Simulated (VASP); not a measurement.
Input of a VASP 6.6.1 run:

Contents of INCAR:

```
ALGO     = Normal         # electronic algorithm
EDIFF    = 1E-8           # SCF threshold, eV
ENCUT    = 520            # plane-wave cutoff, eV
GGA      = PE             # functional
ISIF     = 2              # what is computed and relaxed
ISMEAR   = -1             # smearing method
LASPH    = True           # aspherical terms in the spheres
LCHARG   = False          # write CHGCAR
LEFG     = True         
LREAL    = False          # projectors in reciprocal space
LWAVE    = False          # write WAVECAR
NBANDS   = 14             # bands
NELM     = 100            # most SCF steps
PREC     = Accurate       # precision mode
SIGMA    = 0.05           # smearing width, eV
```

KPOINTS

```
k-points
0
Gamma
  16 16 16
```

Contents of POSCAR:

```
F
1.0
    0.0000000000      2.4691510941      2.4691510941
    2.4691510941      0.0000000000      2.4691510941
    2.4691510941      2.4691510941      0.0000000000
F
2
Direct
    0.0000000000      0.0000000000      0.0000000000
    0.2500000000      0.2500000000      0.2500000000
```

Potentials or basis: VASP PAW PBE potentials, release 64 (F).

Command:

```console
$ cat potpaw_PBE.64/F/POTCAR > POTCAR
$ mpirun -np 1 vasp_std > vasp.out
```

(1) What does it give for the band gap on the k mesh?

(2) Predict the pressure.

## Answers

(1) none (metal or under the smearing width).

(2) -1.9 GPa.

The VASP run behind this (2 atoms in its input) took 21 s of wall time on one MPI rank of Intel Xeon 6975P-C (Granite Rapids). The host was shared with other jobs.
